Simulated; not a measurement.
# CmAs (rocksalt): exact exchange against the cheap answer (a further series)

Aim: see how the gap and pressure of CmAs (rocksalt) move with the amount and range of exact exchange, and what each run costs.

Computed with an electronic-structure code (DFT at several levels, plane waves, PAW, unless a step's input says otherwise).

3 further runs of the same task are left out: 1 that didn't finish, 2 set aside as unsound or not needed.

## Step 1: The system as given

The structure is cubic, space group Fm-3m (No. 225). Conventional cell: a = 5.901 Å, b = 5.901 Å, c = 5.901 Å, α = 90.00°, β = 90.00°, γ = 90.00°. Around Cm (site symmetry m-3m) lie 6 As at 2.95 Å. As (site symmetry m-3m) is surrounded by 6 Cm at 2.95 Å.

Structure file:

```
CELL_PARAMETERS angstrom
0.00000 2.95050 2.95050
2.95050 0.00000 2.95050
2.95050 2.95050 0.00000
ATOMIC_POSITIONS crystal
Cm 0.50000 0.50000 0.50000
As 0.00000 0.00000 0.00000
```

At PBE+U (U_eff = 4 eV on Cm 5f), an earlier run found 2.56 GPa for this cell of 25.685 Å³/atom (8×8×8 mesh), a metal on this mesh, moments in the atoms' spheres Cm 6.82; As -0.13 μB.

The cell stays fixed from here on.

Levels to run, all on a 6×6×6 mesh: HSE06 form (fraction 0.3); PBE0 form (fraction 0.15); HSE06 form (fraction 0.5). Hardware: 4 threads of Intel Xeon Platinum 8375C at 2.90GHz (Ice Lake), shared host.

An earlier series ran PBE with U = 4 eV on Cm 5f on this mesh: volume 25.685 Å³/atom, pressure 2.54 GPa, metallic, moments in the atoms' spheres Cm 6.82; As -0.14 μB.

## Step 2: HSE06 form (fraction 0.3)

input.yaml

```yaml
crystal:
  lattice:
    - [0.0, 2.9504988144, 2.9504988144]
    - [2.9504988144, 0.0, 2.9504988144]
    - [2.9504988144, 2.9504988144, 0.0]
  atoms:
    - { symbol: Cm, position: [0.5, 0.5, 0.5], spin: 7.5 }
    - { symbol: As, position: [0.0, 0.0, 0.0] }
basis:
  ecutwfc: 420
  ecutrho_ratio: 4
kpoints:
  mp_grid: { grid: [6, 6, 6] }
hamiltonian:
  xc: { preset: hse06, exx: { coeff: 0.3, omega: 0.20787 } }
scf:
  occupations: { method: gaussian, width: 0.05 }
  n_extra_bands: 13
output:
  forces: true
  stress: true
  eigenvalues: true
  populations: true
  hubbard: { sites: [{ species: Cm, l: f }] }
  dos: { projected: true, de: 0.02 }
magnetization:
  spin_polarized: true
checkpoint:
  read: start.run
  write: ck
  compress: false
  write_wavefunctions: false
  write_every: 100000
```

start.run holds the state of a PBE+U run on this cell.

The run is started by

```
$ dft run input.yaml --threads 4 --pin off --max-ram 6144MiB --backend cpu --events-out ev --progress --plain --runs-dir out
```

Standard output:

```text
Warning: output.stress: scf.convergence.dr2_threshold = 1e-7 eV (the SCF's general default) is looser than the 2e-10 eV advised for a printed stress (1e-10 eV for each atom of the cell: 2). What an SCF threshold leaves in a stress goes as its square root, and in the free energy as the threshold itself, and one threshold admits the most on a small cell: of the crystals measured, under no hybrid functional and no lock of the moments, on runs that ended without the residual-converged pass, on stresses that held no estimate of that error, the worst erred by over 100 MPa in a component at 1e-7 eV an atom and by under 5 at 1e-10. Set scf.convergence.dr2_threshold to 2e-10 eV or tighter. The threshold is an SCF's pass mark: one that does not reach it within its budget of iterations ends unconverged, or closes short of it on a stop that the run arms, and scf.convergence.dr2_threshold's page says what that costs each kind of run
Warning: output.stress: scf.exx.energy_threshold = 1e-6 eV is looser than the 2e-8 eV advised for a stress under a hybrid functional (1e-8 eV for each atom of the cell: 2). Every SCF of the exchange loop can meet its threshold on dr2 while the loop round them stops early: no threshold on dr2 bounds what that leaves in the stress. Set scf.exx.energy_threshold to 2e-8 eV or tighter. The threshold is the loop's pass mark: a loop that does not reach it within its budget of cycles ends unconverged, and scf.exx.energy_threshold's page has the law
Warning: checkpoint.read: spin seed differs: saved 1c1f0e92efc4…, current ac728a147130…; the loaded state replaces the seed-built initial guess (but the starting_ns of a DFT+U solve that opens without the state's occupation matrices), so the run may converge into the producing seed's basin, or, where the symmetry group that follows from this deck's starting moments and starting_ns does not hold the saved magnetisation, lose that magnetisation at its first build. Where atoms have moved since the state was saved, this difference can also decide whether moments are moved with them. A self-consistent run of this deck without the state starts from its starting moments and, under a DFT+U term, its starting_ns
Warning: checkpoint.read: hamiltonian.xc differs: saved pbe, current {"exchange":"pbe","correlation":"pbe","exx":{"coeff":0.3,"omega":0.20787}}; the SCF iterates under this deck's functional from the saved state
Warning: checkpoint.read: the saved state's DFT+U term is not this run's: `term`: saved present, current none. As far as this difference goes, the run starts from the state without its orbitals and occupation matrices. It converges under its own deck, and can end on the saved state's solution where another lies lower in energy: compare its result with that of a run that reads no state
Warning: RAYON_NUM_THREADS=4 ignored (pool sized by the plan → 4); use --threads N
Cm: projections on atomic orbitals take those of the free atom [Xe 4f14 5d10] 5f7 6s2 6p6 6d1 7s2, of charge +0.00 (hamiltonian.pseudopotentials.projection_atoms); the dataset's partial waves leave at most 1.5e-4 of an orbital's norm unspanned inside its sphere
scf.n_extra_bands = 13 over 17 filled bands (N_el = 33.0): the run solves 30 bands
Engine: dft, x86_64-unknown-linux-gnu
Pseudopotentials: kind: paw
Pseudopotential: Cm, paw, valence charge 18, recommended cutoff 420 eV (normal), Cm.paw
Pseudopotential: As, paw, valence charge 15, recommended cutoff 420 eV (normal), As.paw
Functional definition: unnamed
  parameter a_1 = 0.3
  parameter omega_1 = 0.20787/angstrom
  exchange = pbe_x + (-a_1)*pbe_x_sr(omega_1) + a_1*exact_x_sr(omega_1)
  correlation = pbe_c
Crystal: 2 atoms, lattice volume = 51.371 Å³
Basis set: ecut = 420 eV, 965 PW (Γ), exchange–correlation on 60×60×60 points (8 copies of the dense FFT grid, shifted against one another)
Bands: 30, of which v1, the nominal top of the filled ones, is band 17 counted from 1 (16 counted from 0)
Symmetry: 48 space group operations
Space group: Fm-3m (ITA 225), of the structure as read, at distance tolerance 3.7e-5 Å
Magnetic group: BNS 225.116 (UNI 1618), of the structure as read, at distance tolerance 3.7e-5 Å
k-points: 16 of 216
Non-local potential: Cm, projectors of the file, l = 0: 3, l = 1: 2, l = 2: 2, l = 3: 3
Non-local potential: As, projectors of the file, l = 0: 2, l = 1: 2, l = 2: 3, l = 3: 1
PAW form: soft (Blöchl's): semilocal exchange-correlation on the pseudo side does not see the compensation charge
PAW frozen core: Cm, regenerated for the run's functional, and the local potential with it (the file was generated under x = pbe(κ = 0.804, μ = 0.2195149727645171), c = pbe(β = 0.06672455060314922))
PAW frozen core: As, regenerated for the run's functional, and the local potential with it (the file was generated under x = pbe(κ = 0.804, μ = 0.2195149727645171), c = pbe(β = 0.06672455060314922))
PAW one-centre angular grid: Cm, 590 points (default); XC on 64 Gauss nodes
PAW one-centre angular grid: As, 590 points (default); XC on 64 Gauss nodes
Initial density: read from a saved state, or passed on in memory by an earlier SCF of this step, an earlier step, the calling program or the single point that the run made first
Starting moments: Σ|m| = 7.5 μB on 1 of 2 sites; this step starts from the density that it was given
Initial wavefunctions: pseudopotential atomic-orbital guess
Functional: x = pbe(κ = 0.804, μ = 0.2195149727645171) + 0.3 (exact − pbe) at short range (hse, ω = 0.20787 Å⁻¹), c = pbe(β = 0.06672455060314922)
Exchange kernel: α = 0.3000, screened, ω = 0.2079 Å⁻¹, Wigner–Seitz truncation, v(0) = 1046.7739 eV·Å³, q-mesh 6×6×6, nearest image of the exchange supercell L = 25.04 Å, pair-density grid 18×18×18, without the augmentation charges, whose exchange is taken in its separable form by FFT convolution over the k-point mesh (sized by the pseudopotential files, 24×24×24 at the most), smooth part of the exact exchange by density-matrix convolution
Frozen-core exchange: fock
iter 1 solved again at ethr=8.02e-5 eV; its pass at ethr=1.00e-1 eV (dr2=2.65e-2 eV) is discarded
SCF iter   1: F=—  HF=-21052.381092 eV  |F-HF|=—  |Δ(HF+E_count)|=         —  Δρ=8.03e-3 (↑8.03e-3 ↓2.53e-3)  dr2=3.98e-2  dr2_m=5.31e-3  M=7.000 μB ∫|m|=7.281 μB  β_m=0.30  ethr=8.02e-5  ⟨swp⟩=4.4  Hψ=5005  notcnv=0
Mixer restart at iter 1: flushing history
preconditioner: auto → none  [insulator: Δε(μ)=0.333 eV  Ē_g=14.843 eV  σ=0.050 eV  W_gap=0.50  n_scr=14 (ndim 8)  ℏωp=22.0 eV  f_vac=0.000  D(μ)=0.63/eV (n_scr^D=0)]
SCF iter   2: F=—  HF=-21052.362146 eV  |F-HF|=—  |Δ(HF+E_count)|=   1.89e-2  Δρ=3.60e-3 (↑3.60e-3 ↓1.53e-3)  dr2=1.12e-2  dr2_m=1.22e-3  M=7.000 μB ∫|m|=7.283 μB  β_m=0.30  ethr=8.02e-5  ⟨swp⟩=3.0  Hψ=2372  notcnv=0
SCF iter   3: F=—  HF=-21052.359635 eV  |F-HF|=—  |Δ(HF+E_count)|=   2.51e-3  Δρ=1.94e-3 (↑1.94e-3 ↓1.08e-3)  dr2=6.96e-3  dr2_m=3.74e-4  M=7.000 μB ∫|m|=7.284 μB  β_m=0.44  ethr=1.70e-5  ⟨swp⟩=2.6  Hψ=1794  notcnv=0
iter 4 solved again at ethr=3.73e-7 eV; its pass at ethr=4.66e-6 eV (dr2=1.23e-4 eV) is discarded
SCF iter   4: F=—  HF=-21052.359202 eV  |F-HF|=—  |Δ(HF+E_count)|=   4.33e-4  Δρ=5.20e-4 (↑5.20e-4 ↓3.78e-4)  dr2=5.41e-3  dr2_m=2.71e-5  M=7.000 μB ∫|m|=7.285 μB  β_m=0.60  ethr=3.73e-7  ⟨swp⟩=2.0  Hψ=3374  notcnv=0
SCF iter   5: F=—  HF=-21052.399780 eV  |F-HF|=—  |Δ(HF+E_count)|=   4.06e-2  Δρ=1.28e-3 (↑1.28e-3 ↓1.10e-3)  dr2=1.56e-3  dr2_m=4.95e-4  M=7.000 μB ∫|m|=7.303 μB  β_m=0.60  ethr=3.73e-7  ⟨swp⟩=4.2  Hψ=2856  notcnv=0
SCF iter   6: F=—  HF=-21052.399270 eV  |F-HF|=—  |Δ(HF+E_count)|=   5.10e-4  Δρ=5.17e-4 (↑5.17e-4 ↓2.34e-4)  dr2=2.53e-4  dr2_m=5.43e-5  M=7.000 μB ∫|m|=7.305 μB  β_m=0.58  ethr=3.73e-7  ⟨swp⟩=4.0  Hψ=2217  notcnv=0
SCF iter   7: F=—  HF=-21052.399220 eV  |F-HF|=—  |Δ(HF+E_count)|=   4.99e-5  Δρ=2.08e-4 (↑9.64e-5 ↓2.08e-4)  dr2=1.18e-4  dr2_m=8.52e-6  M=7.000 μB ∫|m|=7.305 μB  β_m=0.63  ethr=3.73e-7  ⟨swp⟩=3.0  Hψ=1812  notcnv=0
[... 3 lines left out ...]
SCF 1 stopped early in 10 iterations: F = -21052.399944 eV  dr2 = 2.91e-7
hybrid outer 1: dexx = +4.565e-2 eV, tail = 2.20e-4 eV
Initial density: handed on by an earlier stage of this run
Initial wavefunctions: those handed on with the density
Exchange kernel: α = 0.3000, screened, ω = 0.2079 Å⁻¹, Wigner–Seitz truncation, v(0) = 1046.7739 eV·Å³, q-mesh 6×6×6, nearest image of the exchange supercell L = 25.04 Å, pair-density grid 18×18×18, without the augmentation charges, whose exchange is taken in its separable form by FFT convolution over the k-point mesh (sized by the pseudopotential files, 24×24×24 at the most), smooth part of the exact exchange by density-matrix convolution
Frozen-core exchange: fock
SCF iter   1: F=—  HF=-21052.399234 eV  |F-HF|=—  |Δ(HF+E_count)|=         —  Δρ=9.21e-5 (↑9.21e-5 ↓7.67e-5)  dr2=9.93e-6  dr2_m=9.78e-7  M=7.000 μB ∫|m|=7.309 μB  β_m=0.30  ethr=3.33e-6  ⟨swp⟩=2.5  Hψ=1949  notcnv=0
preconditioner: auto → none  [insulator: Δε(μ)=0.330 eV  Ē_g=14.860 eV  σ=0.050 eV  W_gap=0.50  n_scr=14 (ndim 8)  ℏωp=22.0 eV  f_vac=0.000  D(μ)=0.63/eV (n_scr^D=0)]
SCF iter   2: F=—  HF=-21052.399234 eV  |F-HF|=—  |Δ(HF+E_count)|=   7.17e-7  Δρ=3.96e-5 (↑3.10e-5 ↓3.96e-5)  dr2=1.38e-6  dr2_m=2.88e-7  M=7.000 μB ∫|m|=7.309 μB  β_m=0.65  ethr=2.65e-8  ⟨swp⟩=4.0  Hψ=2054  notcnv=0
SCF iter   3: F=—  HF=-21052.399234 eV  |F-HF|=—  |Δ(HF+E_count)|=   2.57e-7  Δρ=8.61e-6 (↑8.61e-6 ↓4.56e-6)  dr2=7.75e-7  dr2_m=1.49e-8  M=7.000 μB ∫|m|=7.309 μB  β_m=0.59  ethr=1.95e-9  ⟨swp⟩=3.3  Hψ=1712  notcnv=0
SCF iter   4: F=—  HF=-21052.399239 eV  |F-HF|=—  |Δ(HF+E_count)|=   5.01e-6  Δρ=2.11e-5 (↑2.11e-5 ↓1.05e-5)  dr2=3.59e-7  dr2_m=5.66e-8  M=7.000 μB ∫|m|=7.309 μB  β_m=0.59  ethr=6.74e-11  ⟨swp⟩=4.8  Hψ=3323  notcnv=0
SCF iter   5: F=—  HF=-21052.399239 eV  |F-HF|=—  |Δ(HF+E_count)|=   1.27e-7  Δρ=1.93e-6 (↑1.84e-6 ↓1.93e-6)  dr2=1.69e-8  dr2_m=1.09e-9  M=7.000 μB ∫|m|=7.309 μB  β_m=0.76  ethr=6.74e-11  ⟨swp⟩=3.9  Hψ=2271  notcnv=0
SCF iter   6: F=—  HF=-21052.399239 eV  |F-HF|=—  |Δ(HF+E_count)|=   1.10e-9  Δρ=3.65e-7 (↑3.65e-7 ↓2.30e-7)  dr2=1.62e-8  dr2_m=2.75e-11  M=7.000 μB ∫|m|=7.309 μB  β_m=0.88  ethr=3.52e-12  ⟨swp⟩=3.0  Hψ=1850  notcnv=0
SCF iter   7: F=—  HF=-21052.399239 eV  |F-HF|=—  |Δ(HF+E_count)|=   9.49e-8  Δρ=3.56e-6 (↑3.56e-6 ↓1.61e-6)  dr2=9.68e-9  dr2_m=1.63e-9  M=7.000 μB ∫|m|=7.309 μB  β_m=0.88  ethr=1.00e-12  ⟨swp⟩=5.1  Hψ=2699  notcnv=0
SCF iter   8: F=-21052.399239 eV  HF=-21052.399239 eV  |F-HF|=1.82e-11  |Δ(HF+E_count)|=   3.07e-9  Δρ=1.69e-7 (↑1.69e-7 ↓1.28e-7)  dr2=9.60e-11  dr2_m=8.27e-12  M=7.000 μB ∫|m|=7.309 μB  ethr=1.00e-12  ⟨swp⟩=4.0  Hψ=2098  notcnv=0
SCF 2 converged in 8 iterations: F = -21052.399239 eV  dr2 = 9.60e-11
  Residual-converged pass: ⟨swp⟩=2.0  Hψ=1245  notcnv=0  max |occ|·‖R‖ = 2.4e-6 eV (tolerance 2.4e-6 eV)  dr2=9.57e-11  dr2_m=8.31e-12  dr2_onsite=4.50e-11  max |Δocc| = 4.0e-14
hybrid outer 2: dexx = +5.376e-6 eV, tail = 1.14e-7 eV, Δε = 1.13e-2 eV (about 3.37e-4 eV left of the loop's levels)
Exchange kernel: α = 0.3000, screened, ω = 0.2079 Å⁻¹, Wigner–Seitz truncation, v(0) = 1046.7739 eV·Å³, q-mesh 6×6×6, nearest image of the exchange supercell L = 25.04 Å, pair-density grid 18×18×18, without the augmentation charges, whose exchange is taken in its separable form by FFT convolution over the k-point mesh (sized by the pseudopotential files, 24×24×24 at the most), smooth part of the exact exchange by density-matrix convolution
Frozen-core exchange: fock
SCF iter   1: F=—  HF=-21052.399239 eV  |F-HF|=—  |Δ(HF+E_count)|=         —  Δρ=4.07e-6 (↑4.07e-6 ↓1.39e-6)  dr2=4.48e-9  dr2_m=3.08e-9  M=7.000 μB ∫|m|=7.309 μB  β_m=0.30  ethr=1.73e-9  ⟨swp⟩=3.5  Hψ=2021  notcnv=0
preconditioner: auto → none  [insulator: Δε(μ)=0.332 eV  Ē_g=14.860 eV  σ=0.050 eV  W_gap=0.50  n_scr=14 (ndim 8)  ℏωp=22.0 eV  f_vac=0.000  D(μ)=0.63/eV (n_scr^D=0)]
SCF iter   2: F=-21052.399239 eV  HF=-21052.399239 eV  |F-HF|=3.64e-12  |Δ(HF+E_count)|=  2.87e-10  Δρ=3.96e-7 (↑3.96e-7 ↓3.48e-7)  dr2=3.79e-10  dr2_m=3.15e-11  M=7.000 μB ∫|m|=7.309 μB  ethr=1.25e-11  ⟨swp⟩=4.0  Hψ=2263  notcnv=0
SCF 3 converged in 2 iterations: F = -21052.399239 eV  dr2 = 3.79e-10
  Residual-converged pass: ⟨swp⟩=2.1  Hψ=1247  notcnv=0  max |occ|·‖R‖ = 2.4e-6 eV (tolerance 2.4e-6 eV)  dr2=3.77e-10  dr2_m=3.18e-11  dr2_onsite=1.58e-10  max |Δocc| = 3.2e-13
hybrid outer 3: dexx = +2.169e-9 eV, tail = 1.17e-9 eV, Δε = 1.34e-4 eV (about 2.25e-5 eV left of the loop's levels), ΔF = 3.89e-29 eV/Å (tail 1.52e-29)
this state was not tested for a lower state beside it, because the functional holds exact exchange (a hybrid, or Hartree-Fock), whose exchange loop this test does not read (fock_operator); the stability check (scf.self_checks: high) cannot read this state: a pseudopotential is PAW: the check reads norm-conserving sets alone
hybrid SCF converged: 3 outer / 20 inner (+0 warm-up), last move |dexx| = 2.17e-9 eV, tail = 1.17e-9 eV
Magnetization: 7.0000 μB (20.0000 up, 13.0000 down)
Absolute magnetization: 7.3044 μB (∫|ρ↑−ρ↓|, with the PAW one-centre terms)
Spin contamination: 0.0579 ħ² per cell (⟨S²⟩ above its minimum at these occupations)
Per-site moments (μB) at R_I (Å): [(6.853080050124645, 1.21708076094), (-0.1440874530758593, 1.21708076094)]
Free energy (F): -21052.399239 eV
Frozen-core exchange: fock
Harris-Foulkes:  -21052.399239 eV  (|F-HF|=3.64e-12)
Internal energy: -21052.398455 eV  (E = F + TS)
E sigma→0 (E₀):  -21052.398847 eV
Entropy (-TS):   -0.000784 eV (-0.392 meV/atom)
Fermi energy:    12.761272 eV
--- Per-component energies (eV) ---
  E_band       = -275.748222
  E_kinetic    = 458.930358
  E_local      = -3435.896282  (includes V_loc(G=0)·N_el)
  E_nonlocal   = 109.330904
  E_hartree    = 1601.041568
  E_xc         = -196.569294
  E_vxc        = -207.301945  (∫ρ·V_xc dr)
  E_exx        = -131.530298  (= α·E_x^exact, valence–valence)
  E_paw        = -15668.182685  (= ΣΔE_a)
  E_vpaw       = -139.833909  (= ΣTr[D̂ρ^β])
  E_aug_tail   = 0.000008  (compensation charges beyond the density's cutoff)
  E_ewald      = -3789.083673
  E_core_change = -0.439062  (= ΣΔE_core)
  E_smearing   = -0.000784  (= −TS)
  E_closure    = -0.000000  (closes the sum)
  Σ components = -21052.399239   (vs F -21052.399239, Δ=0.00e0)
--- Forces (eV/Å), atoms counted from 1 ---
  atom   1  Cm     0.00000000    -0.00000000     0.00000000
  atom   2  As     0.00000000     0.00000000     0.00000000
  max |Σ_I F_I| component: 7.99e-29 eV/Å
--- Stress (GPa, compression-positive) ---
        1.656638      -0.000000       0.000000
       -0.000000       1.656638      -0.000000
       -0.000000       0.000000       1.656638
  P = ⅓ Tr σ = 1.6566 GPa (16.566 kbar)
--- Band table (eV; the first three rows and the last of 32) ---
  k-point 0 ↑: bands = ["-42.6038", "-25.8353", "-25.8353", "-25.8234", "-25.8234", "-25.8234", "-10.8190", "-10.8190", "-10.8190", "0.2437", "7.4980", "7.4980", "7.4980", "7.6919", "7.8959", "7.8959", "7.8959", "13.9209", "13.9209", "13.9209", "14.4124", "14.4124", "14.4124", "15.3811", "15.3811", "16.3171", "21.3455", "29.5767", "29.5767", "29.5767"]
  k-point 1 ↑: bands = ["-42.6020", "-25.8354", "-25.8354", "-25.8233", "-25.8233", "-25.8233", "-10.9249", "-10.8246", "-10.8246", "0.6694", "7.4562", "7.5548", "7.5548", "7.7166", "7.8527", "7.8527", "7.8969", "11.4295", "12.2022", "12.2022", "15.0487", "15.0614", "15.0614", "17.5395", "17.5395", "18.4589", "22.5074", "25.7694", "27.1292", "27.1292"]
  k-point 2 ↑: bands = ["-42.5982", "-25.8357", "-25.8357", "-25.8232", "-25.8229", "-25.8229", "-11.1264", "-10.8359", "-10.8359", "1.6552", "7.3780", "7.7003", "7.7003", "7.7683", "7.7853", "7.7853", "7.8991", "8.9911", "10.6896", "10.6896", "15.8471", "16.4723", "16.4723", "19.9503", "20.5356", "20.5356", "23.0796", "23.9659", "23.9659", "26.2371"]
  k-point 15 ↓: bands = ["-38.1511", "-25.8596", "-25.8584", "-25.8472", "-25.8464", "-25.8460", "-7.9306", "-7.7978", "-7.7590", "1.5570", "10.2270", "10.4362", "10.9184", "14.7611", "16.4028", "16.7683", "16.8378", "16.8638", "17.0680", "17.1690", "17.8749", "17.9487", "19.2193", "20.3687", "20.4965", "22.0581", "24.6488", "26.2550", "26.8762", "27.4359"]
--- Löwdin populations: 2 sites ---
  site symbol       q [e]    m [muB]
     0     Cm     17.5994     7.2203
     1     As     15.3640    -0.2281
  spilling = 0.001109 (of n_electrons = 33.000000)
--- Occupation matrices: 1 shell (Löwdin-built; ε = 2.00e-2, provisional) ---
  Cm0 f_5F: site group Oh (m-3m)
  Cm0 f_5F up     Tr n = 6.9807  λ = 0.996 0.996 0.996 0.998 0.998 0.998 0.999  [7× z3 0.14 (T1u 0.43) T1u(0.43)]
  Cm0 f_5F dn     Tr n = 0.0872  λ = 0.001 0.008 0.008 0.008 0.021 0.021 0.021  [7× z3 0.14 (T1u 0.43) T1u(0.43)]
  Tr n, λ and their labels are of the run-group-symmetrised matrices; stabiliser: 48 of 96 elements of G0×{1,Θ} (closed), max defect 4.0e-15 at τ = 4.2e-3
```

Caution: an open 5f shell can settle in several states, and this one may not be the lowest; without spin-orbit coupling the 5f moments are spin alone, and levels and order of states can change in kind.

Wall time 46 s (4 threads of Intel Xeon Platinum 8375C at 2.90GHz (Ice Lake), shared host); peak memory 2 GiB.

In short: volume 25.685 Å³/atom, pressure 1.66 GPa, metallic, moments in the atoms' spheres Cm 6.85; As -0.14 μB.

The density of states, summed over windows 1 eV wide (Fermi level at zero):

```
from  to    up  down  Cm 5f  Cm 6d  As 4p
  -7  -6  0.00  0.00   0.00   0.00   0.00
  -6  -5  1.91  0.00   1.69   0.04   0.14
  -5  -4  5.30  0.23   5.12   0.11   0.21
  -4  -3  0.63  0.59   0.09   0.25   0.67
  -3  -2  0.98  0.88   0.04   0.57   1.14
  -2  -1  0.90  1.24   0.09   0.65   1.34
  -1   0  0.27  0.06   0.02   0.10   0.21
   0   1  0.09  0.02   0.00   0.06   0.04
   1   2  0.24  0.20   0.03   0.33   0.06
   2   3  0.50  0.73   0.27   0.72   0.10
   3   4  0.65  2.03   1.58   0.80   0.07
   4   5  1.20  4.44   4.05   1.10   0.11
   5   6  1.11  1.60   0.60   1.41   0.21
```

The projection uses the shells of the potentials' files: it has no valence p orbitals on Cm, so such weight is missing from the shares.

The shells' filling, with natural orbitals sorted by occupation:

```
         shell  channel  electrons  over 0.8  0.2 to 0.8  under 0.2
Cm 5f (atom 1)       up       6.98         7           0          0
Cm 5f (atom 1)     down       0.09         0           0          7
```

[end of part 1 of 3]
